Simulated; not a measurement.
Method: DFT PBE, scalar-relativistic, plane waves, PAW. All cells share a 420 eV cutoff and Γ-centred k meshes spaced at most about 0.3 Å⁻¹ (about 0.25 or finer for metals, 2π included). No spin polarisation.

Temperature and zero-point effects are left out.

Two forms of Sn2GeSe2 were relaxed alike.

A.

Space group I4/mmm (No. 139). a = 5.845 Å, b = 5.845 Å, c = 8.167 Å, α = 90.00°, β = 90.00°, γ = 90.00°
```tsv
atom	site	symmetry	x	y	z
Sn	4d	-4m2	0.0000	0.5000	0.2500
Ge	2a	4/mmm	0.0000	0.0000	0.0000
Se	4e	4mm	0.0000	0.0000	0.3271
```

B.

Space group P6/mmm (No. 191). a = 5.234 Å, b = 5.234 Å, c = 5.744 Å, α = 90.00°, β = 90.00°, γ = 120.00°
```json
{"atom": "Sn", "site": "2d", "symmetry": "-6m2", "x": "0.3333", "y": "0.6667", "z": "0.5000"}
{"atom": "Ge", "site": "1a", "symmetry": "6/mmm", "x": "0.0000", "y": "0.0000", "z": "0.0000"}
{"atom": "Se", "site": "2c", "symmetry": "-6m2", "x": "0.3333", "y": "0.6667", "z": "0.0000"}
```

Question: Which form is favoured at zero pressure, and by what margin per atom?

Answer: A is lower, by 94 meV/atom. A has space group I4/mmm (No. 139), 27.9 Å³/atom and no gap on its mesh; B has space group P6/mmm (No. 191), 27.3 Å³/atom and no gap. Counting Ge or Se atoms around Sn (for each partner element, those within 1.25 times its shortest distance or 1.15 times the sum of covalent radii, where it is the nearest in units of that sum or under 1.3), A has Sn 4 and B has Sn 2. Even the lower one lies +0.09 eV/atom against the reference forms of the elements (uncorrected), so neither is stable at this level. Both come from invented guesses. The lowest form computed isn't among them: it has space group P-3m1 (No. 164), 25.6 Å³/atom and lies 225 meV/atom below the best shown.

The zero gap of P6/mmm may come from the functional, which often closes small gaps. Cells relaxed within their symmetry can be saddle points. Some structure types and database cells were kept out of the candidates from the start, so a known form may be missing.
